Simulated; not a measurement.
The calculation used DFT PBE, scalar-relativistic, plane waves, PAW. Settings: cutoff 420 eV, Γ-centred meshes spaced at most about 0.3 Å⁻¹, and about 0.25 Å⁻¹ or finer for metals (2π included), Gaussian smearing. No spin polarisation.

Formation energies are uncorrected and refer to the elements' standard structures at the same level (Cl₂ as a molecule).

Temperature and zero-point effects are left out. Larger cells and other orderings weren't all tried, so the list isn't exhaustive.

A search for CsGe3Cl gave 4 distinct relaxed structures. Coordination counts Cs or Ge atoms around Cl (for each partner element, those within 1.25 times its shortest distance or 1.15 times the sum of covalent radii, where it is the nearest in units of that sum or under 1.3; the shortest distance is added where it exceeds 1.18 times the sum of covalent radii). Cells relaxed within their symmetry can be saddle points.

Problem. What is the best candidate for CsGe3Cl?

Solution. The one with space group P4mm (No. 99), reached from: CoBiO3 type (P4mm). It has a = 3.940 Å, c = 9.434 Å, 29.3 Å³/atom, no gap on the mesh. Cs is surrounded by 4 Cl at 3.30 Å, 5 Ge at 3.91–4.09 Å and 4 Cs at 3.94 Å; Ge on a site of symmetry 2mm is surrounded by 6 Ge at 2.76–2.79 Å, 4 Ge at 3.94 Å and 2 Cs at 4.09 Å; around Ge on a site of symmetry 4mm lie 4 Ge at 2.76 Å, 4 Cl at 3.51 Å and 1 Cs at 3.91 Å; around Cl lie 4 Cs at 3.30 Å, 4 Ge at 3.51 Å and 4 Cl at 3.94 Å. Its energy over the elements is −0.34 eV/atom. It lies below the elements, which doesn't yet make it stable against other compounds or structures. An observed structure of this formula, if there is one, may be missing.

```yaml
crystal:
  lattice:
    - [3.93974, 0.00000, 0.00000]
    - [0.00000, 3.93974, 0.00000]
    - [0.00000, 0.00000, 9.43351]
  atoms:
    - { symbol: Cs, position: [0.50000, 0.50000, 0.41451] }
    - { symbol: Ge, position: [0.50000, 0.00000, 0.79404] }
    - { symbol: Ge, position: [0.50000, 0.50000, 0.99956] }
    - { symbol: Ge, position: [0.00000, 0.50000, 0.79404] }
    - { symbol: Cl, position: [0.00000, 0.00000, 0.22637] }
```

Problem. How much higher is the Pm-3m structure with 44.9 Å³/atom and coordination Cl 8 from 5.3 Å (reached from: random cell)?

Solution. 1.96 eV/atom. It has no gap on its mesh.

Problem. How much higher is the Pm-3m structure with 30.5 Å³/atom and coordination Cl 6 from 2.7 Å (reached from: ScRu3C type (Pm-3m))?

Solution. 0.90 eV/atom. It has the antiperovskite type. It has no gap on its mesh.
